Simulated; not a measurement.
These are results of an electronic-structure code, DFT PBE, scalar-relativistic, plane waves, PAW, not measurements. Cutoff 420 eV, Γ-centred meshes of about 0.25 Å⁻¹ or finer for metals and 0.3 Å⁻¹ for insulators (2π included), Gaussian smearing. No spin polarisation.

Structures of Lu3Si2N3, relaxed with PBE:

A.

```
Lu Si N
1.0
     3.34766    0.00000    0.00000
     0.00000    3.34766    0.00000
     0.00000    0.00000   10.61599
Lu Si N
3 2 3
Direct
  0.00000 0.00000 0.00000
  0.50000 0.50000 0.77446
  0.50000 0.50000 0.22554
  0.00000 0.50000 0.50000
  0.50000 0.00000 0.50000
  0.00000 0.00000 0.78536
  0.00000 0.00000 0.21464
  0.50000 0.50000 0.00000
```

B.

```
Lu Si N
1.0
    -1.71657    1.71657    9.23427
     1.71657   -1.71657    9.23427
     1.71657    1.71657   -9.23427
Lu Si N
3 2 3
Cartesian
  0.0000 0.0000 0.0000
  0.0000 0.0000 6.9404
  0.0000 0.0000 11.5282
  0.0000 0.0000 4.1927
  0.0000 0.0000 14.2758
  0.0000 0.0000 2.3686
  0.0000 0.0000 16.0999
  0.0000 0.0000 9.2343
```

C.

```
Lu Si N
1.0
    -1.67360    1.67360   10.90400
     1.67360   -1.67360   10.90400
     1.67360    1.67360  -10.90400
Lu Si N
3 2 3
Cartesian
  0.0000 0.0000 0.0000
  0.0000 0.0000 8.5132
  0.0000 0.0000 13.2948
  1.6736 0.0000 5.4520
  0.0000 1.6736 5.4520
  0.0000 0.0000 19.5350
  0.0000 0.0000 2.2730
  0.0000 0.0000 10.9040
```

With PBE the energies per atom relative to A are: B −154 meV, C +27 meV.

Task: What do the differences become with r2SCAN (500 eV) at these PBE geometries?

Result: The order stays B < A < C.

```tsv
cell	group	coarse PBE screen (meV/atom, to 10)	PBE, fine mesh (meV/atom)	r2SCAN at the PBE cell (meV/atom)	r2SCAN pressure (GPa)	gap PBE (eV)	gap r2SCAN (eV)
A	P4/mmm	0	0	0	-2.2	0.00	0.00
B	I4/mmm	-170	-154	-156	-2.8	0.00	0.00
C	I4/mmm	10	27	26	-2.2	0.00	0.00
```

Energies count from A, gaps are read on the mesh, and pressure is positive in compression.

The k mesh leaves some 4 meV/atom of noise in the energy of each metallic cell. With atoms moved at random, B came back. A and C had no clear such test and can be saddle points.

Wall time of the runs, where recorded: r2SCAN single point (3 runs, 8 atoms), 40 s to 2.5 min each on one thread; PBE cell relaxation (3 runs, 8 atoms), 2.2 to 8.6 min each on one thread; PBE phonon run, 21 min on 3 threads. They ran on Intel Xeon 6975P-C (Granite Rapids). Launch command of the longest: `dft run input.yaml --threads 3 --pin off --max-ram 7680MiB --backend cpu --events-out ev --progress --plain --runs-dir out`. The times give a sense of scale, and aren't a controlled comparison. The hosts were shared, so the times are rough. The program was a development build.
